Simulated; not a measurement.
# Tl2Br3: the cost of one run

Program: an electronic-structure code. Level of theory: DFT PBE, scalar-relativistic, plane waves, PAW. These are calculated values, not measurements.

4 further runs of the same task are left out: 2 that didn't finish, 2 set aside as unsound or not needed.

## 1. The structure to begin with

Symmetry: Pm-3m, No. 221, cubic system. The conventional cell has a = 5.806 Å, b = 5.806 Å, c = 5.806 Å, α = 90.00°, β = 90.00°, γ = 90.00°. Around Tl (site symmetry m-3m) lie 6 Br at 2.90 Å. Tl (site symmetry m-3m) has 12 Br at 4.11 Å as nearest neighbours. Br (site symmetry 4/mmm) has 6 Tl at 2.90 to 4.11 Å as nearest neighbours.

Coordinates:

```
Tl Br
1.0
     5.80645    0.00000    0.00000
     0.00000    5.80645    0.00000
     0.00000    0.00000    5.80645
Tl Br
2 3
Direct
  0.50000 0.50000 0.50000
  0.00000 0.00000 0.00000
  0.00000 0.50000 0.50000
  0.50000 0.00000 0.50000
  0.50000 0.50000 0.00000
```

It is the end of an earlier relaxation with the same method, from a generated guess; it needn't be the stable form of this composition. At a tolerance of 0.05 Å it has space group Pm-3m (No. 221); it has 39.15 Å³/atom, an uncorrected energy of -0.64 eV/atom over the elements and, on its mesh, gap none (metal).

## 2. The cell scaled to 0.97 of its volume

The input, input.yaml:

```yaml
crystal:
  lattice:
    - [5.7477949415, 0.0, 0.0]
    - [0.0, 5.7477949415, 0.0]
    - [0.0, 0.0, 5.7477949415]
  atoms:
    - { symbol: Tl, position: [0.5, 0.5, 0.5] }
    - { symbol: Tl, position: [0.0, 0.0, 0.0] }
    - { symbol: Br, position: [0.0, 0.5, 0.5] }
    - { symbol: Br, position: [0.5, 0.0, 0.5] }
    - { symbol: Br, position: [0.5, 0.5, 0.0] }
basis:
  ecutwfc: 420
kpoints:
  mp_grid: { grid: [8, 8, 8] }
hamiltonian:
  xc: pbe
scf:
  occupations: { method: gaussian, width: 0.1 }
output:
  forces: true
  stress: true
  eigenvalues: true
```

Command:

```sh
> dft run input.yaml --threads 1 --pin off --max-ram 2048MiB --backend cpu --events-out ev --progress --plain --runs-dir out
```

**Question.** How long does this run take on 1 thread of Arm Neoverse V2, shared host, and how much memory does it need?

About 9.9 s, with a peak of 0.45 GiB.
